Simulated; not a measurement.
A plane-wave run on CuHOF

Input file of the program:

```yaml
crystal:
  lattice:
    - [4.53554264, 0.0, 0.0]
    - [0.0, 5.41011721, 0.0]
    - [0.0, 0.0, 6.26641376]
  atoms:
    - { symbol: O, position: [0.5348, 0.0965, 0.1222] }
    - { symbol: O, position: [0.9652, 0.9035, 0.6222] }
    - { symbol: O, position: [0.0348, 0.4035, 0.8778] }
    - { symbol: O, position: [0.4652, 0.5965, 0.3778] }
    - { symbol: F, position: [0.4099, 0.1076, 0.6233] }
    - { symbol: F, position: [0.0901, 0.8924, 0.1233] }
    - { symbol: F, position: [0.9099, 0.3924, 0.3767] }
    - { symbol: F, position: [0.5901, 0.6076, 0.8767] }
    - { symbol: H, position: [0.3565, 0.0076, 0.1305] }
    - { symbol: H, position: [0.1435, 0.9924, 0.6305] }
    - { symbol: H, position: [0.8565, 0.4924, 0.8695] }
    - { symbol: H, position: [0.6435, 0.5076, 0.3695] }
    - { symbol: Cu, position: [0.2459, 0.5066, 0.6159] }
    - { symbol: Cu, position: [0.2541, 0.4934, 0.1159] }
    - { symbol: Cu, position: [0.7459, 0.9934, 0.3841] }
    - { symbol: Cu, position: [0.7541, 0.0066, 0.8841] }
  symmetry: { tolerance: 0.0003 }
kpoints:
  mp_grid: { grid: [7, 6, 5], shift: [0, 0, 0] }
magnetization:
  spin_polarized: false
scf:
  occupations: { method: fermi_dirac }
  lower_state_search: "off"
  max_iter: 200
hamiltonian:
  pseudopotentials: { kind: paw }
  xc: r2scan
basis:
  ecutwfc: 500
  fft_grid_basis: typed
output:
  forces: true
  stress: true
  eigenvalues: true
  bader: true
  populations: true
  elf: true
  write_potential: true
  volumetric_format: npy
  dos:
    e_range: [-12, 8]
    de: 0.05
    projected: { site_lists: { Cu: [Cu], F: [F], H: [H], O: [O] } }
checkpoint:
  read: saved_state
```

The run starts from an earlier solution of this cell. 

Excerpt of what it printed:

```
Pseudopotentials: kind: paw
Pseudopotential: O, paw, valence charge 6, recommended cutoff 500 eV (meta_gga), O.paw
Pseudopotential: F, paw, valence charge 7, recommended cutoff 500 eV (meta_gga), F.paw
Pseudopotential: H, paw, valence charge 1, recommended cutoff 500 eV (meta_gga), H.paw
Pseudopotential: Cu, paw, valence charge 19, recommended cutoff 500 eV (meta_gga), Cu.paw
Functional definition: r2SCAN
  exchange = r2scan_x(k0 = k0, k1 = k1, a1 = a1)
  correlation = r2scan_c
Crystal: 16 atoms, lattice volume = 153.764 Å³
Basis set: ecut = 500 eV, 3889 PW (Γ), exchange–correlation on 144×160×192 points (64 copies of the dense FFT grid, shifted against one another)
Bands: 82, of which v1, the nominal top of the filled ones, is band 66 counted from 1 (65 counted from 0)
Symmetry: 4 space group operations
Space group: P212121 (ITA 19), of the structure as read, at distance tolerance 1.6e-3 Å
k-points: 48 of 210 (time reversal used)
Initial density: read from a saved state, or passed on in memory by an earlier SCF of this step, an earlier step, the calling program or the single point that the run made first
Functional: x = r2scan, c = r2scan; τ floored in thin density (d = 2e-4 eV/Å³)
SCF iter   1: F=-32097.2780 eV  Δρ=2.20e-3  dr2=2.91e-3  dr2_τ=1.34e-3
SCF iter   2: F=-32097.2784 eV  Δρ=1.12e-3  dr2=1.19e-3  dr2_τ=3.36e-5
SCF iter   3: F=-32097.2794 eV  Δρ=4.18e-4  dr2=2.23e-4  dr2_τ=1.05e-5
SCF iter   4: F=-32097.2794 eV  Δρ=4.26e-4  dr2=2.24e-4  dr2_τ=4.69e-6
SCF iter   5: F=-32097.2795 eV  Δρ=3.25e-4  dr2=1.13e-4  dr2_τ=4.07e-6
SCF iter   6: F=-32097.2795 eV  Δρ=1.09e-4  dr2=1.24e-5  dr2_τ=4.24e-7
SCF iter   7: F=-32097.2796 eV  Δρ=2.45e-5  dr2=7.08e-7  dr2_τ=4.35e-8
SCF iter   8: F=-32097.2796 eV  Δρ=1.09e-5  dr2=1.45e-7  dr2_τ=5.88e-9
SCF iter   9: F=-32097.2796 eV  Δρ=2.40e-6  dr2=8.32e-9  dr2_τ=4.63e-10
Free energy (F): -32097.2796 eV
Harris-Foulkes:  -32097.2796 eV  (|F-HF|=5.58e-9)
Internal energy: -32096.9688 eV  (E = F + TS)
E sigma→0 (E₀):  -32097.1242 eV
Entropy (-TS):   -0.3107 eV (-19.421 meV/atom)
Fermi energy:    5.5079 eV
--- Per-component energies (eV) ---
  E_band       = -2533.7091
  E_kinetic    = 2776.4121
  E_local      = -24966.2922  (includes V_loc(G=0)·N_el)
  E_nonlocal   = 2090.2230
  E_hartree    = 10646.3027
  E_xc         = -969.5020
  E_vxc        = -1418.4395  (∫ρ·V_xc dr)
  E_paw        = -8175.5931  (= ΣΔE_a)
  E_vpaw       = -2406.3387  (= ΣTr[D̂ρ^β])
  E_aug_tail   = 0.0072  (compensation charges beyond the density's cutoff)
  E_vtau       = 98.1185  (kinetic-family band-sum trace: ∫τ·v_τ [+ j·A + Jᵃ·Aᵃ] dr)
  E_ewald      = -13497.0688
  E_core_change = -1.4578  (= ΣΔE_core)
  E_smearing   = -0.3107  (= −TS)
--- Forces (eV/Å), atoms counted from 1 ---
  atom   1  O      3.5308     2.0975     0.8404
  atom   2  O     -3.5308    -2.0975     0.8404
  atom   3  O      3.5308    -2.0975    -0.8404
  atom   4  O     -3.5308     2.0975    -0.8404
  atom   5  F      1.8078     1.0703     0.0122
  atom   6  F     -1.8078    -1.0703     0.0122
  atom   7  F      1.8078    -1.0703    -0.0122
  atom   8  F     -1.8078     1.0703    -0.0122
  atom   9  H     -2.1562    -1.2583    -0.1495
  atom  10  H      2.1562     1.2583    -0.1495
  atom  11  H     -2.1562     1.2583     0.1495
  atom  12  H      2.1562    -1.2583     0.1495
  atom  13  Cu    -0.3937    -0.4096     0.8659
  atom  14  Cu     0.3937     0.4096     0.8659
  atom  15  Cu    -0.3937     0.4096    -0.8659
  atom  16  Cu     0.3937    -0.4096    -0.8659
--- Stress (GPa, compression-positive) ---
       12.9520       0.0000       0.0000
        0.0000      -2.6877       0.0000
        0.0000       0.0000     -11.0407
  P = ⅓ Tr σ = -0.2588 GPa (-2.588 kbar)
--- Löwdin populations: 16 sites ---
  site symbol       q [e]
     0      O      6.8089
     1      O      6.8089
     2      O      6.8089
     3      O      6.8089
     4      F      7.6116
     5      F      7.6116
     6      F      7.6116
     7      F      7.6116
     8      H      0.5977
     9      H      0.5977
    10      H      0.5977
    11      H      0.5977
    12     Cu     17.8158
    13     Cu     17.8158
    14     Cu     17.8158
    15     Cu     17.8158
  spilling = 0.0050 (of n_electrons = 132.0000)
```

Total energies depend on the potentials used, so only differences within one code and one set of settings carry meaning.

Origin: a known structure type with other elements, at an estimated volume, so it need not be a known compound. Caveats: many states at the Fermi level without spin polarisation, so a magnetic state may lie lower; atoms or cell far from equilibrium.

Timing: the run behind this (16 atoms in its input) took 6.3 min on one thread (processor not recorded). The program was a development build.
